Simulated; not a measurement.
# ZrS (C2/m)

Method: DFT PBE, scalar-relativistic, plane waves, PAW.

Plane waves to 420 eV, a k mesh through Γ of 14×14×8 on the computed 4-atom cell and Gaussian smearing (0.10 eV); no spin polarisation.

The structure is relaxed at this level of theory with its symmetry kept, and needn't be the ground state of this composition.

```
Zr S
1.0
     2.55371   -2.55369    0.00218
     2.55371    2.55369    0.00218
    -0.03055    0.00000    5.51666
Zr S
2 2
Cartesian
  1.3151 0.0000 1.7204
  3.7617 0.0000 3.8006
  3.8612 0.0000 1.1283
  1.2156 0.0000 4.3928
```

| Quantity | Value |
| --- | --- |
| Space group | C2/m (No. 12) |
| Volume per atom | 121.4 bohr³ |
| Formation energy from the elements' standard states (uncorrected) | -1.482 eV/atom |
| Kohn–Sham band gap | none (metal) |
| Density of states at the Fermi level | 2.9 states/eV per cell |
| Orbital (Löwdin) character within 0.5 eV of the Fermi level | Zr 4d 82 %, S 3p 9 %, unprojected 5 % |
| Bader charge by site (e) | Zr (2 in the cell) 1.42, S (2 in the cell) -1.42 |

The cell was found from a structure generator's guess, not taken from experiment. Löwdin shares on free-atom orbitals overweight diffuse shells.

Wall time of the runs with 4 atoms in the input, where recorded: PBE single point, 2.3 min; PBE cell relaxation, 3.6 min. They ran on one thread of Arm Neoverse V2. The times give a sense of scale, and aren't a controlled comparison. The hosts were shared with other jobs. The program was a development build.
